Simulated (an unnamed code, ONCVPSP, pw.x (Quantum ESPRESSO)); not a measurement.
# Equation-of-state test of one ONCV potential (Li)

* Element: lithium (Li)
* Generator: ONCVPSP 4.0.1
* Type: optimised norm-conserving Vanderbilt (ONCV)
* Functional: PBEsol
* Relativity: scalar-relativistic
* Frozen core: none
* Valence charge: 3
* Reference configuration: 1s2 2s0.5 2p0.5
* Partial waves: 1s+2s: rc 1.35 bohr, ncon 5, nbas 8, qcut 9.9 1/bohr, 2 projectors; 2p: rc 4.00 bohr, ncon 4, nbas 7, qcut 2 1/bohr, 1 projector; d scattering state at 0.45 Ha: rc 3.70 bohr, ncon 4, nbas 8, qcut 3 1/bohr, 2 projectors, debl 1.9 Ha
* Local potential: polynomial inside 1.05 bohr (lpopt 4, dvloc0 3 Ha)
* Core correction: none

Atomic tests: cutoffs needed: 36 Ha and 42 Ha (the cutoffs (Ha) at which the residual kinetic energy of the hardest occupied pseudo-wave falls to 1 and 0.1 mHa per electron); ghost test: no bound ghost flagged; GHOST(+) flagged for d at 254.5 eV; largest excitation error: +1056 meV (all-electron minus pseudo) for 1s1 2s1 2p0, out of 4 test configurations.

Crystal test: diamond Li in pw.x 7.5, no spin, 8³ k-points, Fermi–Dirac smearing 0.01 Ry, cutoffs 100/400 Ry. The reference is all-electron LAPW (unnamed code) with the same functional, mesh and smearing; V0 and B0 come from Birch–Murnaghan fits to the pressures at five volumes. Errors are pseudo minus all-electron; Δ is the rms difference of the E(V) curves that follow from these fits, minima aligned, over ±6 % about the mean V0. Mesh and smearing are coarse, so the numbers serve the comparison and aren't converged zero-temperature values; the lattice is a test structure that the element need not adopt.

```csv
V (Å³/atom),P all-electron (GPa),P pseudo (GPa)
24.641,0.28,-0.30
25.290,0.13,-0.38
25.938,-0.02,-0.46
26.586,-0.14,-0.54
27.235,-0.26,-0.61
```

All-electron: a0 = 5.914 Å (V0 = 25.86 Å³/atom), B0 = 5.4 GPa.

Pseudopotential: mean pressure error (GPa): -0.45. The pressure does not cross zero within the volumes sampled, so no fit is given. The largest radius (4.00 bohr) exceeds half the bond length (2.42 bohr), so the spheres overlap, which is one possible source of error among others. This is a poor potential for the solid.

Problem. At the middle volume, how do free energy and pressure move when the wave cutoff is lowered (ecutrho kept at four times it)?

Solution.

| cutoff (Ry) | shift of F (meV/atom) | shift of P (GPa) |
| --- | --- | --- |
| 45 | +1910.4 | -38.84 |
| 60 | +307.3 | -10.22 |
| 80 | +12.4 | -0.79 |

The run at the middle volume (29 k-points, 7 iterations) took about 16 s on one core of a shared host (Intel(R) Xeon(R) 6975P-C, 192 threads, 1512 GiB, load 45).
